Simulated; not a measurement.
**7 guesses for B and where they end**

These are results of DFT PBE, scalar-relativistic, plane waves, PAW, not measurements. Settings: cutoff 420 eV, Γ-centred meshes spaced at most about 0.3 Å⁻¹, and about 0.25 Å⁻¹ or finer for metals (2π included), Gaussian smearing. No spin polarisation in the final relaxations.

Each guess was relaxed in cell and atoms at zero pressure, within the symmetry of its start. Temperature and zero-point effects are left out. Coordination counts all near atoms (those within 1.25 times the shortest such distance or 1.15 times the sum of covalent radii; a plus sign parts nearer from farther groups; a slash parts the counts of unlike sites).

```tsv
guess	made from	start group	V start (Å³/atom)	end group	V end (Å³/atom)	coordination at the end	gap on mesh (eV)	E over the lowest end (meV/atom)
1	random cell	Fm-3m	8.6	Pm-3m	6.5	B 8	0	413
2	random cell	Pmmm	8.4	P4/mmm	8.7	B 2	0	688
3	4-, 5-connected net of one element	C2/m	5.7	C2/m	7.3	B 4/6/7	0	0
4	4-connected net of one element	Cmcm	8.2	Cmcm	9.1	B 4/4+2/6/4+4	0	145
5	4-connected net of one element	I4_132	13.8	I4_132	13.3	B 4	0	491
6	5-connected net of one element	R-3m	6.8	R-3m	7.4	B 5	0	189
7	4-connected net of one element	P6_222	6.3	?	?	?	?	?
```

Guess 7 as it starts:

```cif
data_structure
_symmetry_space_group_name_H-M 'P6_222'
_symmetry_Int_Tables_number 180
_cell_length_a 2.6349
_cell_length_b 2.6349
_cell_length_c 9.3739
_cell_angle_alpha 90.000
_cell_angle_beta 90.000
_cell_angle_gamma 120.000
_cell_volume 56.36
loop_
_atom_site_label
_atom_site_type_symbol
_atom_site_symmetry_multiplicity
_atom_site_Wyckoff_symbol
_atom_site_fract_x
_atom_site_fract_y
_atom_site_fract_z
_atom_site_occupancy
B1 B 6 f 0.50000 0.50000 0.05973 1
B2 B 3 b 0.00000 0.00000 0.50000 1
```

Question: Fill in the missing row: what does this guess relax into, and where does it rank?

Answer: It ends in space group P6_222 (No. 180), with a = 3.228 Å, c = 6.647 Å, 6.7 Å³/atom and no gap. It lies 0.42 eV/atom over the lowest end, within the noise of guess 1 and below guess 5. Counting all near atoms, this end has B 4/2+4 and the lowest (guess 3) has B 4/6/7.

```xyz
9
Lattice="3.2283 0.0000 0.0000 -1.6142 2.7958 0.0000 0.0000 0.0000 6.6474" Properties=species:S:1:pos:R:3 pbc="T T T"
B     0.8071    1.3979    0.4960
B     1.6142    0.0000    4.9276
B    -0.8071    1.3979    2.7118
B     0.8071    1.3979    3.9356
B     1.6142    0.0000    1.7198
B    -0.8071    1.3979    6.1514
B     0.0000    0.0000    3.3237
B     0.0000    0.0000    1.1079
B     0.0000    0.0000    5.5395
```

The k mesh leaves some 4 meV/atom of noise in the energy of each metallic cell. Weakly bound directions are ill-defined at this level, which has no dispersion term (P4/mmm), and this can change margins and order among such cells. Cells relaxed within their symmetry can be saddle points. The part of the Crystallography Open Database at hand lists B in space groups No. 58, 134, 166; sharing a group (R-3m) doesn't make a cell the listed structure. Some types were kept out of the candidates beforehand, so the set may lack a known form.

Time and hardware: 7 of the runs behind this (PBE cell relaxation) needed 5.8 s to 2.3 min of wall time each (median 32 s), on one thread of various Arm Neoverse and Intel Xeon processors. Launch command: `dft run input.yaml --threads 1 --pin off --max-ram 2560MiB --backend cpu --events-out ev --progress --plain --runs-dir out`. The hosts were shared with other jobs. The program was a development build.
